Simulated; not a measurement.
All numbers below come from DFT PBE, scalar-relativistic, plane waves, PAW. All cells share a 420 eV cutoff and Γ-centred k meshes spaced at most about 0.3 Å⁻¹ (about 0.25 or finer for metals, 2π included). No spin polarisation.

These are static total energies at zero pressure.

Two relaxed structures of Ga6GeTe:

A.

```cif
data_structure
_symmetry_space_group_name_H-M 'P4/mmm'
_symmetry_Int_Tables_number 123
_cell_length_a 4.3027
_cell_length_b 4.3027
_cell_length_c 9.1679
_cell_angle_alpha 90.000
_cell_angle_beta 90.000
_cell_angle_gamma 90.000
_cell_volume 169.73
loop_
_atom_site_label
_atom_site_type_symbol
_atom_site_symmetry_multiplicity
_atom_site_Wyckoff_symbol
_atom_site_fract_x
_atom_site_fract_y
_atom_site_fract_z
_atom_site_occupancy
Ga1 Ga 4 i 0.00000 0.50000 0.77077 1
Ga2 Ga 1 b 0.00000 0.00000 0.50000 1
Ga3 Ga 1 c 0.50000 0.50000 0.00000 1
Ge1 Ge 1 a 0.00000 0.00000 0.00000 1
Te1 Te 1 d 0.50000 0.50000 0.50000 1
```

B.

```cif
data_structure
_symmetry_space_group_name_H-M 'R-3:H'
_symmetry_Int_Tables_number 148
_cell_length_a 6.6425
_cell_length_b 6.6425
_cell_length_c 13.6055
_cell_angle_alpha 90.000
_cell_angle_beta 90.000
_cell_angle_gamma 120.000
_cell_volume 519.88
loop_
_atom_site_label
_atom_site_type_symbol
_atom_site_symmetry_multiplicity
_atom_site_Wyckoff_symbol
_atom_site_fract_x
_atom_site_fract_y
_atom_site_fract_z
_atom_site_occupancy
Ga1 Ga 18 f 0.56029 0.92190 0.41321 1
Ge1 Ge 3 a 0.00000 0.00000 0.00000 1
Te1 Te 3 b 0.33333 0.66667 0.16667 1
```

Question: Which would you expect to be lower, and how large is the difference?

Answer: B is lower, by 7 meV/atom. A has space group P4/mmm (No. 123), 21.2 Å³/atom and no gap on its mesh; B has space group R-3 (No. 148), 21.7 Å³/atom and no gap. Counting Ga atoms around Ge and Te (those within 1.25 times the shortest such distance or 1.15 times the sum of covalent radii, 1.27 where that leaves under three; the shortest distance is added where it exceeds 1.18 times the sum of covalent radii), A has Ge 12 from 3.0 Å, Te 12 and B has Ge 6, Te 6. Even the lower one lies +0.06 eV/atom against the reference forms of the elements (uncorrected), so neither is stable at this level. In A, Ga on a site of symmetry 2mm has 2 Ge at 3.01 Å, 6 Ga at 3.01–3.04 Å, 2 Ga at 3.28 Å and 2 Te at 3.28 Å; around Ge lie 12 Ga at 3.01–3.04 Å; around Te lie 4 Ga at 3.04 Å and 8 Ga at 3.28 Å; 2 more sites not described. In B, Ga is surrounded by 1 Ge at 2.69 Å, 3 Ga at 2.79–2.85 Å, 1 Te at 2.95 Å and 3 Ga at 3.13–3.28 Å; Ge is surrounded by 6 Ga at 2.69 Å; around Te lie 6 Ga at 2.95 Å. Both come from invented guesses. The lowest form computed isn't among them: it has space group P1 (No. 1), 22.0 Å³/atom and lies 32 meV/atom below the best shown.

The k mesh leaves some 4 meV/atom of noise in the energy of each metallic cell. Spin–orbit coupling, which can matter for Te, is left out. Cells relaxed within their symmetry can be saddle points. Some structure types and database cells were kept out of the candidates from the start, so a known form may be missing.
